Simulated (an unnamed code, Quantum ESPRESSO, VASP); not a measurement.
# NaCr: 3 runs at one level of theory

```
CELL_PARAMETERS angstrom
3.26383 0.00000 0.00000
0.00000 3.26383 0.00000
0.00000 0.00000 3.26383
ATOMIC_POSITIONS crystal
Na 0.50000 0.50000 0.50000
Cr 0.00000 0.00000 0.00000
```

Alike in all runs: task single point; functional PBE; k mesh 8 × 8 × 8; occupations fermi-dirac, width 0.05 eV; collinear spin, ferromagnetic start; no spin-orbit coupling. Pressure is positive in compression and, in plane waves, holds the error of the finite cutoff.

```csv
program and potentials,plane-wave cutoff (eV),notes,band gap (eV),pressure (GPa),net moment per atom (μB)
"VASP, PBE PAW files Cr_pv, Na_pv, 520 eV",520,9.5 valence electrons an atom on average,?,?,?
"Quantum ESPRESSO, SSSP 1.3 efficiency PBE",748,11.5 valence electrons an atom on average,no gap,15.70,2.26
"unnamed code, all-electron LAPW, scalar-relativistic",-,-,no gap,15.44,2.26
```

**Question.** Estimate from the other rows what the run with VASP, PBE PAW files Cr_pv, Na_pv, 520 eV gave.

**Answer.** No band gap; pressure 15.50 GPa; net moment per atom 2.26 μB. The other rows, which needn't bracket it: pressure 15.44 to 15.70; net moment per atom 2.26.

Time and hardware:

- VASP: 1 core of an Intel Xeon Platinum 8175M (Skylake/Cascade Lake), started by `mpirun -np 1 vasp_std > vasp.out`.
- Quantum ESPRESSO: 1 thread of an Intel Xeon Platinum 8259CL (Skylake/Cascade Lake).
- unnamed code: 5.7 s of wall time on 2 threads of an Arm Neoverse V2, started by `dft run input.yaml --threads 2 --pin off --max-ram 6144MiB --backend cpu --events-out ev --progress --plain --runs-dir out`.

Each run was timed once on a host shared with other jobs, which can slow it. A run may also have computed things that aren't shown. The unnamed code was a development build. Quantum ESPRESSO was version 7.5.
